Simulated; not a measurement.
## FeBiO3: relaxation

Input:

```yaml
crystal:
  lattice:
    - [3.95307082, 0.0, 0.0]
    - [0.0, 3.95307082, 0.0]
    - [0.0, 0.0, 3.95307082]
  atoms:
    - { symbol: Fe, position: [0.0, 0.0, 0.0], spin: 5.0 }
    - { symbol: O, position: [0.5, 0.0, 0.0] }
    - { symbol: O, position: [0.0, 0.5, 0.0] }
    - { symbol: O, position: [0.0, 0.0, 0.5] }
    - { symbol: Bi, position: [0.5, 0.5, 0.5] }
kpoints:
  mp_grid: { grid: [6, 6, 6], shift: [0, 0, 0] }
magnetization:
  spin_polarized: true
scf:
  occupations: { method: fermi_dirac, width: 0.021 }
  lower_state_search: "off"
hamiltonian:
  pseudopotentials: { kind: paw }
  xc: pbe
  hubbard:
    projectors: all-electron-ortho-atomic
    sites: [{ species: Fe, l: d, u_eff: 4.39 }]
basis:
  ecutwfc: 420
  fft_grid_basis: typed
relax:
  max_steps: 80
  cell: { p_target: 0.0 }
output:
  forces: true
  stress: true
  eigenvalues: true
  bader: true
  populations: true
  elf: true
  write_potential: true
  volumetric_format: npy
  dos:
    e_range: [-12, 8]
    de: 0.05
    projected: { site_lists: { Bi: [Bi], Fe: [Fe], O: [O] } }
  write_density: true
checkpoint:
  read: saved_state
```

Launch command:

```bash
dft run input.yaml --threads 2 --pin off --max-ram 4096MiB --backend cpu --events-out ev --progress --plain --runs-dir out
```

Origin of the cell: a known structure type with other elements, at an estimated volume, so it need not be a known compound.

The saved state is a converged single point of the same cell, with its larger moments on Fe1 up.

Excerpt of the output:

```
SCF iter   1: F=—  HF=-18574.773497 eV  Δρ=5.34e-3  dr2=8.63e-3  dr2_m=8.52e-3  M=4.972 μB ∫|m|=4.974 μB
SCF iter   2: F=—  HF=-18574.823372 eV  Δρ=2.56e-3  dr2=2.56e-3  dr2_m=1.35e-4  M=4.972 μB ∫|m|=4.974 μB
SCF iter   3: F=—  HF=-18574.831922 eV  Δρ=1.15e-3  dr2=3.74e-4  dr2_m=4.98e-5  M=4.972 μB ∫|m|=4.974 μB
SCF iter   4: F=—  HF=-18574.833995 eV  Δρ=2.92e-4  dr2=4.28e-5  dr2_m=4.99e-6  M=4.972 μB ∫|m|=4.974 μB
SCF iter   5: F=—  HF=-18574.834250 eV  Δρ=7.25e-5  dr2=3.62e-6  dr2_m=1.02e-6  M=4.972 μB ∫|m|=4.974 μB
SCF iter   6: F=—  HF=-18574.834330 eV  Δρ=8.96e-5  dr2=5.11e-6  dr2_m=1.63e-6  M=4.972 μB ∫|m|=4.974 μB
SCF iter   7: F=—  HF=-18574.834414 eV  Δρ=7.11e-5  dr2=6.40e-6  dr2_m=2.08e-7  M=4.972 μB ∫|m|=4.974 μB
SCF iter   8: F=—  HF=-18574.834413 eV  Δρ=2.25e-5  dr2=4.00e-7  dr2_m=1.65e-7  M=4.972 μB ∫|m|=4.974 μB
SCF iter   9: F=-18574.834413 eV  HF=-18574.834413 eV  Δρ=6.54e-6  dr2=4.25e-8  dr2_m=3.06e-9  M=4.972 μB ∫|m|=4.974 μB
relax step   1: F+E_penalty+E_count = -18574.834413 eV  Δ(F+E_penalty+E_count) = +0.000e0 eV  max|allowed force component| = 0.0 eV/Å  Δτ_max = 0.0000 Å  P = +0.445 GPa  Ω = 61.774 Å³  (9 SCF […]
relax step   2: F+E_penalty+E_count = -18574.834033 eV  Δ(F+E_penalty+E_count) = +3.794e-4 eV  max|allowed force component| = 0.0 eV/Å  Δτ_max = 0.0000 Å  P = +0.025 GPa  Ω = 61.926 Å³  energ […]
relax step   3: F+E_penalty+E_count = -18574.834794 eV  Δ(F+E_penalty+E_count) = -7.610e-4 eV  max|allowed force component| = 0.0 eV/Å  Δτ_max = 0.0000 Å  P = +0.040 GPa  Ω = 61.926 Å³  stress off target by 3.99e-2 GPa […]
SCF 3 converged in 7 iterations: F = -18574.834794 eV  dr2 = 6.18e-12
basis re-selected at this cell: Δ(F+E_penalty+E_count) = -7.610e-4 eV, ΔP = +0.015 GPa vs the last step (what re-selecting the basis moved, of the pressure what is left beyond the Pulay corre […]
SCF converged after 7 iterations
Magnetization: 4.9722 μB (26.9861 up, 22.0139 down)
Absolute magnetization: 4.9744 μB (∫|ρ↑−ρ↓|, with the PAW one-centre terms)
Spin contamination: 0.0088 ħ² per cell (⟨S²⟩ above its minimum at these occupations)
Per-site moments (μB) at R_I (Å): [(3.961736, 0.815989), (0.187926, 0.815989), (0.187926, 0.815989), (0.187926, 0.815989), (0.008858, 1.153982)]
Free energy (F): -18574.834794 eV
Harris-Foulkes:  -18574.834794 eV  (|F-HF|=3.64e-12)
Internal energy: -18574.833721 eV  (E = F + TS)
E sigma→0 (E₀):  -18574.834258 eV
Entropy (-TS):   -0.001074 eV (-0.215 meV/atom)
Fermi energy:    12.819864 eV
--- Per-component energies (eV) ---
  E_band       = -376.677738
  E_kinetic    = 1155.518417
  E_local      = -4870.158815  (includes V_loc(G=0)·N_el)
  E_nonlocal   = 933.061462
  E_hartree    = 1838.051492
  E_xc         = -487.528395
  E_vxc        = -574.165768  (∫ρ·V_xc dr)
  E_hubbard    = 1.465602  (on-site DFT+U / exact-exchange correction)
  E_vhub       = -9.731121  (the Hubbard potential's part of the band-sum identity)
  E_paw        = -12501.507499  (= ΣΔE_a)
  E_vpaw       = -687.312356  (= ΣTr[D̂ρ^β])
  E_aug_tail   = 0.007556  (compensation charges beyond the density's cutoff)
  E_ewald      = -4643.743541
  E_smearing   = -0.001074  (= −TS)
  Σ components = -18574.834794   (vs F -18574.834794, Δ=0.00e0)
--- Forces (eV/Å), atoms counted from 1 ---
  atom   1  Fe    -0.000000    -0.000000     0.000000
  atom   2  O      0.000000    -0.000000    -0.000000
  atom   3  O     -0.000000    -0.000000     0.000000
  atom   4  O     -0.000000    -0.000000     0.000000
  atom   5  Bi     0.000000     0.000000    -0.000000
  max |Σ_I F_I| component: 0.0 eV/Å
--- Stress (GPa, compression-positive) ---
        0.039929       0.000000       0.000000
        0.000000       0.039929       0.000000
        0.000000       0.000000       0.039929
  P = ⅓ Tr σ = 0.0399 GPa (0.399 kbar)
Occupation matrices written to <dir>
--- Relaxed structure (2 steps of the walk, 2 accepted, 1 SCFs on fresh bases) ---
  F+E_penalty+E_count = -18574.834794 eV   max|allowed force component| = 0.0 eV/Å   (the final SCF, on the basis selected at the relaxed cell)
  cell:  # Å, volume = 61.9256 Å³
    - [3.956308, 0.0, 0.0]
    - [0.0, 3.956308, 0.0]
    - [0.0, 0.0, 3.956308]
  atoms:
    - { symbol: Fe, position: [0.0, 0.0, 0.0] }
    - { symbol: O, position: [0.5, 0.0, 0.0] }
    - { symbol: O, position: [0.0, 0.5, 0.0] }
    - { symbol: O, position: [0.0, 0.0, 0.5] }
    - { symbol: Bi, position: [0.5, 0.5, 0.5] }
--- Löwdin populations: 5 sites ---
  site symbol       q [e]    m [muB]
     0     Fe     14.3425     4.1145
     1      O      6.9169     0.2673
     2      O      6.9169     0.2673
     3      O      6.9169     0.2673
     4     Bi     13.6566     0.0273
  spilling = 0.005104 (of n_electrons = 49.000000)
--- Bader charges: 5 sites ---
  site symbol  charge [e]  shift [e]    m [muB]
     0     Fe      1.8948     0.0016     4.2595
     1      O     -1.2312     0.0005     0.2320
     2      O     -1.2312     0.0005     0.2320
     3      O     -1.2312     0.0005     0.2320
     4     Bi      1.7989     0.0000     0.0169
  estimated error of the sums over rays = 3.7e-4 e
```

The starting structure.

Space group Pm-3m (No. 221); the run's cell has a = 3.953 Å, b = 3.953 Å, c = 3.953 Å, α = 90.00°, β = 90.00°, γ = 90.00°. Shortest distances: Fe–O 1.98 Å, O–O 2.80 Å, Bi–O 2.80 Å, Bi–Fe 3.42 Å.

After:

Space group Pm-3m (No. 221); the run's cell has a = 3.956 Å, b = 3.956 Å, c = 3.956 Å, α = 90.00°, β = 90.00°, γ = 90.00°. Shortest distances: Fe–O 1.98 Å, O–O 2.80 Å, Bi–O 2.80 Å, Bi–Fe 3.43 Å.

* Free energy lowered by: 0.1 meV/atom
* Volume change: 0.25 %
* Final pressure: 0.04 GPa
* Relaxation steps listed: 3
* Gap on the mesh: none (metal)
* Site moments at the end (small spheres, which read low): Fe1 +4.0 μB
* Total moment: 4.97 μB

Caveats: no spin-orbit coupling, though heavy elements are present; the magnetic state was chosen at the start cell and may not be the lowest after relaxing; the relaxation held the start's symmetry, so the end may be a saddle point.

It ran for 21 s on 2 threads of Arm Neoverse V2, with other jobs on the host, peak memory 0.43 GiB, from a saved density.
